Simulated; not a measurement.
A set of 12 reactions (ligand exchange), with CCSD(T)/CBS values in kJ/mol:

```
                                                            reaction     ΔE
               `[OH][Al]([F])[SH]` + HBr → `[F][Al]([SH])[Br]` + H₂O  -28.7
 `CB(Cl)N([SiH3])[SiH3]` + `N=C=O` → `CB(Cl)N=C=O` + `[SiH3]N[SiH3]`    7.8
                                        `CBOC` + HCl → `COBCl` + CH₄  -90.1
         `C=C=C([SiH3])BF` + `CC(=O)O` → `CC(=O)OBF` + `C=C=C[SiH3]`  -71.2
                               `CBP` + `SC=[Se]` → `PSC=[Se]` + `BC`   25.3
`C#[C][GeH2][OH]` + `N[SiH](O)F` → `[OH][GeH2][NH][SiH](O)F` + `C#C`  -20.8
                 `C/C(O)=N\[SiH3]` + `CCO` → `CCO[SiH3]` + `CC(=N)O`  -44.3
                 `O[SiH2][SiH2]CCl` + H₂S → `S[SiH2]CCl` + `O[SiH3]`  -69.1
               `NB(S)[SiH2][SiH3]` + H–F → `FB(S)[SiH2][SiH3]` + NH₃   -8.8
             `C#[C][SnH2][F]` + `N=C=O` → `O=C=[N][SnH2][F]` + `C#C`  -34.8
      `S[SiH2][SiH2][GeH3]` + H₂Se → `S[SiH2][SeH]` + `[SiH3][GeH3]`  -55.1
     `CB(Cl)N([SiH3])[SiH3]` + `CCO` → `CCOB(C)Cl` + `[SiH3]N[SiH3]`  -35.5
```

Isolated molecules relaxed with PBE0-D4/def2-TZVP; ΔE leaves out vibrations. CBS: MP2 limit from def2 TZ/QZ plus the TZ coupled-cluster correction, frozen cores. This one scheme is used for every species. Functionals use def2-TZVPP. B3LYP here is the variant with VWN-RPA as its local correlation; programs differ in this. Elements past krypton have def2 core potentials. For Br, Ge, Se, Sn outer-core shells are correlated without core-valence functions, which leaves a few kJ/mol of doubt a bond. Scalar relativity is left out up to krypton. One conformer a species, not always the lowest.

Problem. Give the mean, mean absolute and largest difference (level minus CCSD(T)/CBS, kJ/mol) for: PBE0-D4, ωB97X-V, ωB97M-V, B2PLYP, r2SCAN, PBE0, B3LYP, HF/def2-TZVPP, SCS-MP2/def2-TZVPP, CCSD/def2-TZVPP, MP2/def2-QZVPP, SCS-MP2/def2-QZVPP, HF/CBS(def2), CCSD/CBS(def2). (An estimate is asked.)

Solution. The program gave:
```
             level   mean  mean absolute  largest
           PBE0-D4    3.1            4.1      7.9
           ωB97X-V   -0.2            2.7     -7.4
           ωB97M-V   -0.6            2.0     -5.8
            B2PLYP   -2.4            4.9    -12.9
            r2SCAN   -0.2            4.6    -10.4
              PBE0    1.6            4.8    -10.9
             B3LYP   -3.0            6.6    -21.3
     HF/def2-TZVPP  -10.2           12.6    -31.1
SCS-MP2/def2-TZVPP   -1.8            4.1     -7.3
   CCSD/def2-TZVPP    0.0            3.4      7.0
    MP2/def2-QZVPP   -1.0            3.3     -9.3
SCS-MP2/def2-QZVPP   -2.5            3.9     -8.6
      HF/CBS(def2)  -10.6           13.0    -31.2
    CCSD/CBS(def2)   -1.2            1.8     -4.5
```

The largest T1 diagnostic in the set is 0.018, for `N=C=O` (customary mark 0.02).

CCSD(T)/CBS is a level of theory with its own doubt, and the functionals carry their triple-zeta basis error, so these figures describe this set and don't rank the functionals.

Wall times of runs on species here (2 to 15 atoms): PBE0-D4/def2-TZVPP single point (43 runs), 0.15 to 30 s each on 2 to 4 threads, plus one NVIDIA H100 GPU for 3 of the runs; B97M-V/def2-TZVPP single point (37 runs), 0.45 to 29 s each on 2 to 4 threads, plus one NVIDIA H100 GPU for one of the runs; CCSD(T)/def2-QZVPP single point (14 runs), 0.75 s to 2.1 min each on 2 threads, plus one NVIDIA H100 GPU for 4 of the runs; MP2/def2-QZVPP single point (29 runs), 4.3 to 39 s each on 2 to 4 threads, plus one NVIDIA H100 GPU for 3 of the runs; PBE0-D4/def2-TZVP relaxation (43 runs), 0.6 s to 6.1 min each on 2 to 4 threads, plus one NVIDIA H100 GPU for 3 of the runs; PBE0-D4/def2-TZVP vibrational analysis (36 runs), 0.8 s to 5.3 min each on 2 to 4 threads, plus one NVIDIA H100 GPU for one of the runs. They ran on various AMD EPYC, Arm Neoverse and Intel Xeon processors (where recorded). Some hosts and some GPUs were shared, so the times are rough. The program was a development build.
